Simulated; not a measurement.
# RbYbO₂ from a semilocal functional to hybrids

```yaml
crystal:
  lattice:
    - [1.70670, 0.98536, 6.40058]
    - [-1.70670, 0.98536, 6.40058]
    - [0.00000, -1.97072, 6.40058]
  atoms:
    - { symbol: Rb, position: [0.50000, 0.50000, 0.50000] }
    - { symbol: Yb, position: [0.00000, 0.00000, 0.00000] }
    - { symbol: O, position: [0.27461, 0.27461, 0.27461] }
    - { symbol: O, position: [0.72539, 0.72539, 0.72539] }
```

All runs: unnamed code, plane waves and PAW, scalar-relativistic (no spin–orbit coupling), 4×4×4 k-mesh, Gaussian smearing of 0.05 eV. Semilocal reference PBE +U (Yb: 6.0 eV), ferromagnetic start: gap 2.09 eV, pressure 3.9 GPa, largest spin moment 0.96 μB. The hybrids carry no U and start from the reference's converged state.

**Question.** Order these functionals by the gap that they give, smallest first.
A. Hartree-Fock, ferromagnetic start
B. r2SCAN50, ferromagnetic start
C. HSE06-type hybrid with a screening parameter of 0.15 Å⁻¹, ferromagnetic start
D. PBE0 + D4, ferromagnetic start
E. HSE06-type hybrid with an exact-exchange fraction of 0.2, ferromagnetic start

**Answer.** E (3.57 eV), C (4.82 eV), D (5.42 eV), B (8.23 eV), A (13.24 eV).

**Question.** What are the full results?

**Answer.** 
```csv
functional,gap,pressure (GPa),largest spin moment in an atom's sphere (μB),cutoff (eV),core-seconds
"HSE06-type hybrid with an exact-exchange fraction of 0.2, ferromagnetic start",3.57 eV,2.2,0.97,420,130
"HSE06-type hybrid with a screening parameter of 0.15 Å⁻¹, ferromagnetic start",4.82 eV,1.7,0.98,420,140
"PBE0 + D4, ferromagnetic start",5.42 eV,-0.1,0.98,420,140
"r2SCAN50, ferromagnetic start",8.23 eV,-0.7,1.00,500,220
"Hartree-Fock, ferromagnetic start",13.24 eV,7.7,1.00,420,400
```

On shared hosts the hybrid runs at the reference's cutoff took roughly 22 to 70 times the core time of the semilocal one on the same mesh from its converged state, with some more bands.

Caveats: core times come from shared hosts and scatter; functionals with much or all of the long-range exchange (Hartree–Fock, LC-wPBE, CAM-B3LYP) overshoot the gaps of most solids, bar the widest; gaps are read on a coarse mesh; not tested for a lower state; only parallel moments were run, and the real order may differ; state of the open shells carried from another run; stress loosely converged; the cell was built on a prototype listed for this compound, which may not be its ambient form.

Hardware used for the timed runs behind this: 4 threads of Arm Neoverse V2. The machines were shared, and the program was a development build.
